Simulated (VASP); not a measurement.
Here is a VASP 6.6.1 calculation.

The input INCAR:

```
SYSTEM = CdO
PREC = Accurate
ENCUT = 520
EDIFF = 1E-7
ISMEAR = 0
SIGMA = 0.1
LREAL = .False.
LASPH = .True.
NELM = 80
ALGO = Normal
ISIF = 3
LWAVE = .False.
LCHARG = .False.
GGA = PE
IBRION = 2
NSW = 80
EDIFFG = -0.002
PSTRESS = 1125.0
```

File KPOINTS:

```
Automatic mesh
0
Gamma
  4 4 4
  0 0 0
```

POSCAR

```
CdO                                     
1.0
    2.6096841679      0.0000000000      0.0000000000
   -0.0000000000      2.6096841679      0.0000000000
   -0.0000000000     -0.0000000000      2.6096841679
  Cd              O             
     1     1
Direct
     0.0000000000000000    0.0000000000000000    0.0000000000000000
     0.5000000000000000    0.5000000000000000    0.5000000000000000
```

Potentials or basis: VASP PAW PBE potentials, release 64 (Cd, O).

Run with:

```sh
$ cat potpaw_PBE.64/Cd/POTCAR potpaw_PBE.64/O/POTCAR > POTCAR
$ mpirun -np 1 vasp_std > vasp.out
```

**Question.** What does it give for the band gap on the k mesh?

**Answer.** None (metal or under the smearing width).

**Question.** Estimate the space group after relaxing (to 0.05 Å).

**Answer.** Pm-3m (No. 221).

**Question.** Estimate the relaxed cell.

**Answer.** a = 2.610 Å, b = 2.610 Å, c = 2.610 Å, α = 90.00°, β = 90.00°, γ = 90.00°.

Final structure:
```cif
data_structure
_symmetry_space_group_name_H-M 'P 1'
_symmetry_Int_Tables_number 1
_cell_length_a 2.6098
_cell_length_b 2.6098
_cell_length_c 2.6098
_cell_angle_alpha 90.000
_cell_angle_beta 90.000
_cell_angle_gamma 90.000
_cell_volume 17.78
loop_
_atom_site_label
_atom_site_type_symbol
_atom_site_fract_x
_atom_site_fract_y
_atom_site_fract_z
_atom_site_occupancy
Cd1 Cd 0.00000 0.00000 0.00000 1
O1 O 0.50000 0.50000 0.50000 1
```

Caveat: the k mesh is coarse (spacing up to 0.60 Å⁻¹), so the values aren't converged.

Timing: the PBE cell relaxation behind this (2 atoms in its input) took 6 s on one MPI rank of AMD EPYC 7R13 (Zen 3). The host was shared with other jobs, which can slow a run.
